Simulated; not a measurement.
Recipe of this trial structure of InAs: species swapped into a database cell of SmSe (Fm-3m, No. 225), with In on the Sm sites and As on the Se sites. The dimensions are guesses.

```xyz
2
Lattice="0.0000 2.8249 2.8249 2.8249 0.0000 2.8249 2.8249 2.8249 0.0000" Properties=species:S:1:pos:R:3 pbc="T T T"
In    2.8249    2.8249    2.8249
As    0.0000    0.0000    0.0000
```

All numbers below come from DFT PBE, scalar-relativistic, plane waves, PAW. Cutoff 420 eV, Gaussian smearing, Γ-centred meshes. Cell and atoms relax first on a coarse mesh, the cell is then made exact in the group found at 0.06 to 0.08 Å, and last on a converged mesh; the steps can't lower the symmetry of their start. No spin polarisation.

A guess keeps its type if space group and coordination stay and the shape of the cell changes little (axis ratios within about 15 %, angles within 6°); the volume may change.

Problem. Does it keep its structure type, or change into something else?

Solution. It keeps its type: symmetry leaves only the cell edge free. The symmetry stays Fm-3m (No. 225). The end has the rock salt type. The volume per atom grows by 5.4 %, from 22.5 to 23.8 Å³. The shortest distance goes from 2.82 Å (In–As) to 2.87 Å (In–As). Counting neighbours within 15 % of an atom's shortest distance, the start has As 6, In 6 and the end As 6, In 6.

Formation energies are uncorrected and refer to the elements' standard structures at the same level.

Problem. At what energy does it end?

Solution. −0.05 eV/atom.

The last run used a 14×14×14 mesh for its 2-atom cell and Gaussian smearing of 0.10 eV. The reference form of As is held partly by dispersion forces, which this level lacks. Symmetry constrained the relaxation, so the result can be a saddle point. Another cell of the same search, in F-43m, lies 199 meV/atom lower, so this cell isn't the stable form at this level.

Cost: 3 of the runs behind this (PBE cell relaxation; inputs of 2 atoms) needed 3.5 to 40 s of wall time each, on one thread of Arm Neoverse V2. Launch command: `dft run input.yaml --threads 1 --pin off --max-ram 2560MiB --backend cpu --events-out ev --progress --plain --runs-dir out`. The hosts were shared, so the times are rough. The program was a development build.
